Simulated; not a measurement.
The guess for Tl2CdGeTe4 was proposed by analogy with related compounds (I-4, No. 82). Its size is a guess.

```cif
data_structure
_symmetry_space_group_name_H-M 'I-4'
_symmetry_Int_Tables_number 82
_cell_length_a 6.5000
_cell_length_b 6.5000
_cell_length_c 11.1000
_cell_angle_alpha 90.000
_cell_angle_beta 90.000
_cell_angle_gamma 90.000
_cell_volume 468.98
loop_
_atom_site_label
_atom_site_type_symbol
_atom_site_symmetry_multiplicity
_atom_site_Wyckoff_symbol
_atom_site_fract_x
_atom_site_fract_y
_atom_site_fract_z
_atom_site_occupancy
Tl1 Tl 2 a 0.00000 0.00000 0.00000 1
Tl2 Tl 2 d 0.50000 0.00000 0.25000 1
Cd1 Cd 2 c 0.00000 0.50000 0.25000 1
Ge1 Ge 2 b 0.50000 0.50000 0.00000 1
Te1 Te 8 g 0.75600 0.75700 0.12800 1
```

Computed with an electronic-structure code, DFT PBE, scalar-relativistic, plane waves, PAW. Cutoff 420 eV, Gaussian smearing, Γ-centred meshes. Cell and atoms relax first on a coarse mesh, the cell is then made exact in the group found at 0.06 to 0.08 Å, and last on a converged mesh; the steps can't lower the symmetry of their start. No spin polarisation.

A guess keeps its type if space group and coordination stay and the shape of the cell changes little (axis ratios within about 15 %, angles within 6°); the volume may change.

Problem. Will the relaxed cell still be of the starting type?

Solution. It doesn't keep its type. The symmetry stays I-4 (No. 82). The volume per atom grows by 27.9 %, from 29.3 to 37.5 Å³. The shortest distance goes from 2.65 Å (Tl–Te) to 2.63 Å (Ge–Te). The ratio c/a of the conventional cell changes by a factor of 0.63. Counting neighbours within 15 % of an atom's shortest distance, the start has Cd 4, Ge 4, Te 4, Tl 4 and the end Cd 4, Ge 4, Te 2, Tl 4/8. In detail, at the end Tl on its first site has 8 Te at 3.81–3.84 Å; around Cd lie 4 Te at 2.85 Å; around Ge lie 4 Te at 2.63 Å; around Te lie 1 Ge at 2.63 Å, 1 Cd at 2.85 Å, 1 Tl at 3.37 Å and 2 Tl at 3.81–3.84 Å; 1 more site not described.

```cif
data_structure
_symmetry_space_group_name_H-M 'I-4'
_symmetry_Int_Tables_number 82
_cell_length_a 8.2325
_cell_length_b 8.2325
_cell_length_c 8.8476
_cell_angle_alpha 90.000
_cell_angle_beta 90.000
_cell_angle_gamma 90.000
_cell_volume 599.64
loop_
_atom_site_label
_atom_site_type_symbol
_atom_site_symmetry_multiplicity
_atom_site_Wyckoff_symbol
_atom_site_fract_x
_atom_site_fract_y
_atom_site_fract_z
_atom_site_occupancy
Tl1 Tl 2 a 0.00000 0.00000 0.00000 1
Tl2 Tl 2 d 0.50000 0.00000 0.25000 1
Cd1 Cd 2 c 0.00000 0.50000 0.25000 1
Ge1 Ge 2 b 0.00000 0.00000 0.50000 1
Te1 Te 8 g 0.21532 0.16845 0.65318 1
```

The last run used a 6×6×6 mesh for its 8-atom cell and Gaussian smearing of 0.02 eV. These runs have no spin–orbit coupling, which can matter for Te and Tl. A later test with randomly moved atoms ended 5 meV/atom lower on a coarse mesh, in P1 at a loose tolerance, which is no clear verdict on its stability. Another cell of the same search, in I-42m, lies 54 meV/atom lower, so this cell isn't the stable form at this level.

In counts of neighbours, a slash parts the counts of unlike sites.

Run times: 3 of the runs behind this (PBE cell relaxation; inputs of 8 atoms) took 41 s to 4 min of wall time each, on one thread of AMD EPYC 9R45 (Zen 5). Launch command: `dft run input.yaml --threads 1 --pin off --max-ram 2560MiB --backend cpu --events-out ev --progress --plain --runs-dir out`. The hosts were shared, so the times are rough. The program was a development build.
